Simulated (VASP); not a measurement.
GaF under changes of volume

One of the cells (17.455 Å³/atom); the others are scaled copies at fixed shape and fractional positions:

```xyz
2
Lattice="0.0000 2.5940 2.5940 2.5940 0.0000 2.5940 2.5940 2.5940 0.0000" Properties=species:S:1:pos:R:3 pbc="T T T"
Ga    1.2970    1.2970    1.2970
F     0.0000    0.0000    0.0000
```

The cell was built by a generator and needn't be a form met in nature.

* Program: VASP 6.6.1
* Functional: r2SCAN
* Potentials or basis: VASP PAW PBE potentials, release 64 (Ga_d, F)
* Cutoff: 520 eV
* k mesh: 9 × 9 × 9
* Occupations: fermi-dirac, width 0.05 eV
* Spin: no spin polarisation

| volume (Å³/atom) | energy over the lowest point (meV/atom) | pressure (GPa) | gap on the mesh (eV) |
| --- | --- | --- | --- |
| 16.086 | 163.82 | 17.6 | 0.78 |
| 16.428 | 127.81 | 15.7 | 0.91 |
| 16.771 | 95.66 | 14.0 | 1.03 |
| 17.455 | 41.78 | 10.9 | 1.27 |
| 17.797 | ? | ? | ? |
| 18.140 | 0.00 | 8.3 | 1.48 |

Question: What does the run at 17.797 Å³/atom give?

Answer: Energy over the lowest point 19.51 meV/atom; pressure 9.5 GPa; gap on the mesh 1.38 eV.

Worked out: A Birch-Murnaghan fit of order 3 (a polynomial in V^(-2/3)) to the other rows has no minimum within the range. It gives 19.53 meV/atom at 17.797 Å³/atom, against the run's 19.51, and -dE/dV = 9.8 GPa, against 9.5. A straight line through the other rows of the gap, of slope 5.83 eV per unit of ln V (its deformation potential), gives 1.38 eV, against the run's 1.38.

Energies are extrapolated to zero smearing.

Caveats: the PAW data sets were made with another functional, which shifts forces and pressure a little; an odd mesh through Γ misses points on the zone boundary, where band edges often lie. Spin-orbit coupling on Ga is left out.

Timing: 6 timed runs behind this (r2SCAN equation of state; inputs of 2 atoms) took 68 s to 2.8 min of wall time each (median 2.2 min), on one MPI rank of Intel Xeon Platinum 8488C (Sapphire Rapids). Launch command: `mpirun -np 1 vasp_std > vasp.out`. The hosts were shared, so the times are rough.
